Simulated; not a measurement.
Method: DFT PBE, scalar-relativistic, plane waves, PAW. All cells share a 420 eV cutoff and Γ-centred k meshes spaced at most about 0.3 Å⁻¹ (about 0.25 or finer for metals, 2π included). No spin polarisation.

All energies are static (0 K, no zero-point motion).

Question: Order these relaxed structures of Si3P2 by energy, lowest first, with the energy over the lowest of them.
A.

```
CELL_PARAMETERS angstrom
-2.28529 2.28529 3.84100
2.28529 -2.28529 3.84100
2.28529 2.28529 -3.84100
ATOMIC_POSITIONS crystal
Si 0.00000 0.00000 0.00000
Si 0.34697 0.34697 0.00000
Si 0.65303 0.65303 0.00000
P 0.75000 0.25000 0.50000
P 0.25000 0.75000 0.50000
```

B.

```
CELL_PARAMETERS angstrom
3.45577 0.00000 0.00000
0.00000 3.45577 0.00000
0.00000 0.00000 6.66507
ATOMIC_POSITIONS crystal
Si 0.00000 0.00000 0.00000
Si 0.50000 0.00000 0.70553
Si 0.00000 0.50000 0.29447
P 0.50000 0.00000 0.32829
P 0.00000 0.50000 0.67171
```

Answer: B (0 meV/atom), A (18 meV/atom). Forms: B P-4m2; A I4/mmm. Counting P atoms around Si (those within 1.25 times the shortest such distance or 1.15 times the sum of covalent radii; the shortest distance is added where it is long for a bond; a slash parts the counts of unlike sites): B has Si 4 from 2.8 Å/5; A has Si 4/8 from 3.0 Å. A holds Si–Si pairs (shortest 2.35 Å); in B the shortest Si–Si distance is 2.61 Å, near bonding range too. Both come from invented guesses. Even the lowest of the cells shown lies +0.30 eV/atom against the elements.

For metals, differences of a few meV/atom aren't resolved. Cells relaxed within their symmetry can be saddle points. Some structure types and database cells were kept out of the candidates from the start, so a known form may be missing.
